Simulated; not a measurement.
Space group P6_3mc (No. 186). a = 3.302 Å, b = 3.302 Å, c = 16.880 Å, α = 90.00°, β = 90.00°, γ = 120.00°
```csv
atom,site,symmetry,x,y,z
Ca,2a,3m.,0.0000,0.0000,0.4965
Zr,2b,3m.,0.3333,0.6667,0.1845
Zr,2b,3m.,0.3333,0.6667,0.8349
N,2b,3m.,0.3333,0.6667,0.4103
N,2a,3m.,0.0000,0.0000,0.2581
```

Equation of state of this CaZr₂N₂ structure (not necessarily the ground state), with shape and atoms relaxed at each volume where symmetry leaves them free. It has no gap at any of these volumes. Computed with an electronic-structure code, DFT PBE, scalar-relativistic, plane waves, PAW.

Cutoff 420 eV; k points 12×12×2 on the computed 10-atom cell (Γ-centred); Gaussian smearing, width 0.10 eV; no spin polarisation.

```
V (Å³/atom)  E − E(largest V) (meV/atom)  P (GPa)
     14.026                        58.94    19.91
     14.504                         9.08    13.67
     14.982                       -23.55     8.35
     15.460                       -41.53     3.83
     15.939                       -47.08     0.03
     16.417                       -42.22    -3.17
     16.895                       -28.71    -5.78
     17.532                         0.00    -8.47
```

**Question.** Fit a third-order Birch–Murnaghan equation, E = E0 + (9V0B0/16)·[(x − 1)³B0' + (x − 1)²(6 − 4x)] with x = (V0/V)^(2/3), to E(V).

**Answer.** V0 = 15.94 Å³/atom, B0 = 115 GPa, B0' = 4.9.

The cell was found from a structure generator's guess, not taken from experiment.

Cost: of two of the runs behind this (PBE cell relaxation; inputs of 10 atoms), the shorter needed 35 s of wall time and the longer 2.1 min, on one thread of Intel Xeon 6975P-C (Granite Rapids). Launch command: `dft run input.yaml --threads 1 --pin off --max-ram 2560MiB --backend cpu --events-out ev --progress --plain --runs-dir out`. The hosts were shared, and the program was a development build.
